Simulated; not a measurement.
Method: DFT PBE, scalar-relativistic, plane waves, PAW. All cells share a 420 eV cutoff and Γ-centred k meshes spaced at most about 0.3 Å⁻¹ (2π included). No spin polarisation.

These are static total energies at zero pressure.

Problem. Which of these relaxed structures of HfTi3O8 is the lowest in energy?
A. Space group P-42m (No. 111), tetragonal, a = 4.879 Å, c = 5.255 Å. Hf is surrounded by 4 O at 2.06 Å, 4 O at 2.38 Å and 12 Ti at 3.45–3.59 Å; Ti on a site of symmetry -42m is surrounded by 4 O at 1.85 Å, 4 O at 2.57 Å and 4 Hf at 3.45 Å; Ti on a site of symmetry 222 is surrounded by 4 O at 1.93 Å, 4 O at 2.43 Å, 8 Ti at 3.45–3.59 Å and 4 Hf at 3.59 Å; O on its first site is surrounded by 1 Ti at 1.85 Å, 1 Hf at 2.06 Å and 2 Ti at 2.43 Å; 1 more site not described.
B. Space group P4/mmm (No. 123), tetragonal, a = 3.468 Å, c = 9.809 Å. Around Hf lie 8 O at 2.16 Å, 4 Hf at 3.47 Å and 8 Ti at 3.50 Å; around Ti on a site of symmetry 4mm lie 8 O at 2.11 Å, 8 Ti at 3.43–3.47 Å and 4 Hf at 3.50 Å; Ti on a site of symmetry 4/mmm has 8 O at 2.11 Å; O on its first site is surrounded by 2 Ti at 2.11 Å, 2 Hf at 2.16 Å and 6 O at 2.41–2.59 Å; 1 more site not described.

Solution. A. The other, B, lies 159 meV/atom higher. Counting O atoms around Hf and Ti (those within 1.25 times the shortest such distance or 1.15 times the sum of covalent radii, 1.27 where that leaves under three; a plus sign parts nearer from farther groups): A has Hf 4+4, Ti 4+4; B has Hf 8, Ti 8. Both come from invented guesses. Shaken at random and relaxed again, A falls into a cell with space group P2 (No. 3), 85 meV/atom lower, so it is a saddle point or a shallow minimum. The lowest form computed isn't among them: it has Hf and Ti ordered on anatase sites, space group P-4m2 (No. 115), 12.3 Å³/atom and lies 102 meV/atom below the best shown.

These runs have no spin–orbit coupling, which can matter for Hf. Cells without such a test can be saddle points. Some types were kept out of the candidates beforehand, so the set may lack a known form.
